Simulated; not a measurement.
An input (plane waves, PAW) for ThN (PbO-type structure) that has something wrong with it:

```yaml
crystal:
  lattice:
    - [4.0866613378, 0.0, 0.0]
    - [0.0, 4.0866613378, 0.0]
    - [0.0, 0.0, 5.8185709441]
  atoms:
    - { symbol: Th, position: [0.5, 0.0, 0.1885159859] }
    - { symbol: Th, position: [0.0, 0.5, 0.8114840141] }
    - { symbol: "N", position: [0.0, 0.0, 0.0] }
    - { symbol: "N", position: [0.5, 0.5, 0.0] }
basis:
  ecutwfc: 420
  ecutrho_ratio: 4
kpoints:
  mp_grid: { grid: [8, 8, 6] }
hamiltonian:
  xc: lda
scf:
  occupations: { method: fixed }
  max_iter: 100
output:
  forces: true
  stress: true
```

Launched as:
```sh
dft run input.yaml --threads 4 --pin off --max-ram 4096MiB --backend cpu --events-out ev --progress --plain --runs-dir out
```

What the program printed:

SCF trace (energy estimate counted from the last row):
| iteration | ΔE (eV) | density residual (eV) |
| --- | --- | --- |
| 1 | -3.9e-03 | 2.81e-2 |
| 2 | -1.0e-04 | 5.59e-3 |
| 3 | 5.0e-05 | 1.62e-3 |
| 4 | 1.4e-05 | 9.32e-5 |
| 5 | 1.0e-06 | 1.71e-6 |
| 6 | 0.000 | 4.95e-8 |

```
SCF 1 converged in 6 iterations: F = -26497.945102 eV  dr2 = 4.95e-8
SCF converged after 6 iterations
Free energy (F): -26497.945102 eV
E sigma→0 (E₀):  -26497.945102 eV
Fermi energy:    11.319558 eV
--- Forces (eV/Å), atoms counted from 1 ---
  atom   1  Th     0.00000000     0.00000000     0.02496767
  atom   2  Th     0.00000000     0.00000000    -0.02496767
  atom   3  N      0.00000000     0.00000000     0.00000000
  atom   4  N      0.00000000     0.00000000     0.00000000
--- Stress (GPa, compression-positive) ---
       -0.023661       0.000000       0.000000
        0.000000      -0.023661       0.000000
        0.000000       0.000000       0.527165
  P = ⅓ Tr σ = 0.1599 GPa (1.599 kbar)
```

What is wrong with it?

Fixed occupations whatever the gap. Against the sound input: scf.occupations: {"method": "gaussian", "width": 0.05} → {"method": "fixed"} (the cap on iterations is only a precaution).

The run converged all the same; its warnings (band overlap at count, metallic iterate, unresolved pair at count) point to the fault. Its energy lies 24 meV/atom from the sound one. It ran for 5 s on 4 threads of Arm Neoverse N1, on a shared host, peak memory 0.42 GiB. The run before the change (LDA, 420 eV, 8×8×6 mesh) gave:

```tsv
run	P (GPa)	gap on the mesh (eV)	cell moment (μB)	largest force component (eV/Å)
sound	0.0	metal	–	0.000
spoiled	0.2	metal	–	0.025
```

The start was a prototype's sites filled with these elements. The Crystallography Open Database lists the compound in space group Fm-3m (rock salt), so this is a trial structure.
